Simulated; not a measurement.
# InGa5P6: stable or not

The structure comes from a generated guess, relaxed at this level; another structure or a mixture of phases may lie lower.

Level of theory: DFT PBE, scalar-relativistic, plane waves, PAW. Cutoff 420 eV, Γ-centred 8×8×2 mesh (12-atom cell), Gaussian smearing of 0.02 eV, no spin polarisation.

```cif
data_structure
_symmetry_space_group_name_H-M 'P-4m2'
_symmetry_Int_Tables_number 115
_cell_length_a 3.9407
_cell_length_b 3.9407
_cell_length_c 16.7971
_cell_angle_alpha 90.000
_cell_angle_beta 90.000
_cell_angle_gamma 90.000
_cell_volume 260.84
loop_
_atom_site_label
_atom_site_type_symbol
_atom_site_symmetry_multiplicity
_atom_site_Wyckoff_symbol
_atom_site_fract_x
_atom_site_fract_y
_atom_site_fract_z
_atom_site_occupancy
In1 In 1 c 0.50000 0.50000 0.50000 1
Ga1 Ga 2 e 0.00000 0.00000 0.67549 1
Ga2 Ga 2 f 0.50000 0.50000 0.16219 1
Ga3 Ga 1 a 0.00000 0.00000 0.00000 1
P1 P 2 g 0.50000 0.00000 0.40482 1
P2 P 2 g 0.00000 0.50000 0.24329 1
P3 P 2 g 0.50000 0.00000 0.08109 1
```

Energies over the elements count from the elements' standard structures at the same level, with no fitted energy shifts. The references include black phosphorus.

Question: These tests were run: energy against the elements; random kick, then relaxation without symmetry; phonons on a 2×2×1 q mesh. What do they show?

Answer:

```
                                         test                                                                                    result
                  energy against the elements                                                                            −0.388 eV/atom
random kick, then relaxation without symmetry                                                                                   returns
                    phonons on a 2×2×1 q mesh  no imaginary mode on the mesh, but the interpolation dips to 19i cm⁻¹ between its points
```

It fails none of these tests outright. Whether a mixture of other phases lies lower isn't tested here. Undecided: phonons on a 2×2×1 q mesh (too near zero for this accuracy).

The reference form of P is held partly by dispersion forces, which this level lacks. The kick test ran on a coarse mesh. The run for the phonons used an 8×8×2 k mesh.

Wall-clock times, where recorded: PBE single point (12 atoms), 2.4 s; PBE cell relaxation (12 atoms), 28 s; PBE phonon run, 43 min. They ran on 4 threads of AMD EPYC 7R43 (Zen 3). Launch command: `dft run input.yaml --threads 4 --pin off --max-ram 8192MiB --backend cpu --events-out ev --progress --plain --runs-dir out`. The times give a sense of scale, and aren't a controlled comparison. The hosts were shared, and the program was a development build.
